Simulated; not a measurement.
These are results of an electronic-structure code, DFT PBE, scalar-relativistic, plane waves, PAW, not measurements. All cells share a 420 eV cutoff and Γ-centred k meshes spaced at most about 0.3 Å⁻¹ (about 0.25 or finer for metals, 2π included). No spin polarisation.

Each guess is relaxed in cell and atoms at zero pressure, on a coarse mesh first where it starts far from rest and then on a converged one. The steps can't lower the symmetry of the start, but it can rise. Energies are static (0 K, no zero-point motion).

Two unrelaxed guesses for Sc2AlF3:

Guess 1.

```
CELL_PARAMETERS angstrom
4.40090 0.00000 0.00000
-2.20045 3.81129 0.00000
0.00000 0.00000 6.02790
ATOMIC_POSITIONS crystal
Sc 0.33333 0.66667 0.50000
Sc 0.66667 0.33333 0.50000
Al 0.00000 0.00000 0.50000
F 0.33333 0.66667 0.00000
F 0.66667 0.33333 0.00000
F 0.00000 0.00000 0.00000
```

Guess 2.

```
CELL_PARAMETERS angstrom
3.10669 0.00000 0.00000
0.00000 3.10669 0.00000
0.00000 0.00000 10.38507
ATOMIC_POSITIONS crystal
Sc 0.50000 0.50000 0.84736
Sc 0.50000 0.50000 0.15264
Al 0.50000 0.50000 0.50000
F 0.00000 0.00000 0.00000
F 0.00000 0.00000 0.71455
F 0.00000 0.00000 0.28545
```

Task: Do they relax into the same structure? If not, which is lower?

Result: No. Guess 1 ends lower, by 259 meV/atom. Guess 1: P6/mmm at 16.9 Å³/atom → P6/mmm at 17.4 Å³/atom; Guess 2: P4/mmm at 16.7 Å³/atom → P4/mmm at 15.6 Å³/atom. Counting F atoms around Al and Sc (those within 1.25 times the shortest such distance or 1.15 times the sum of covalent radii, 1.27 where that leaves under three; the shortest distance is added where it exceeds 1.18 times the sum of covalent radii), the end of guess 1 has Sc 2, Al 2 and the end of guess 2 has Sc 4, Al 8 from 3.4 Å. End of guess 1. Conventional cell: a = 5.491 Å, c = 4.007 Å. Sc has 2 F at 2.00 Å, 3 Sc at 3.17 Å and 3 Al at 3.17 Å; Al has 2 F at 2.00 Å and 6 Sc at 3.17 Å; F on a site of symmetry -6m2 has 2 Sc at 2.00 Å; 1 more site not described. End of guess 2. Conventional cell: a = 3.057 Å, c = 10.042 Å. Sc is surrounded by 4 F at 2.17 Å, 1 Al at 2.91 Å, 4 F at 3.02 Å and 4 Sc at 3.06 Å; Al has 2 Sc at 2.91 Å, 4 Al at 3.06 Å and 8 F at 3.45 Å; around F on a site of symmetry 4mm lie 4 Sc at 2.17 Å, 1 F at 2.34 Å, 4 F at 3.06 Å and 4 Al at 3.45 Å; 1 more site not described.

Ends held by symmetry can be saddle points. Neither end is the lowest form computed: that has space group R-3m (No. 166) and lies 95 meV/atom below the better end. Some candidate types were left out of the draw beforehand, so a known form may be missing.
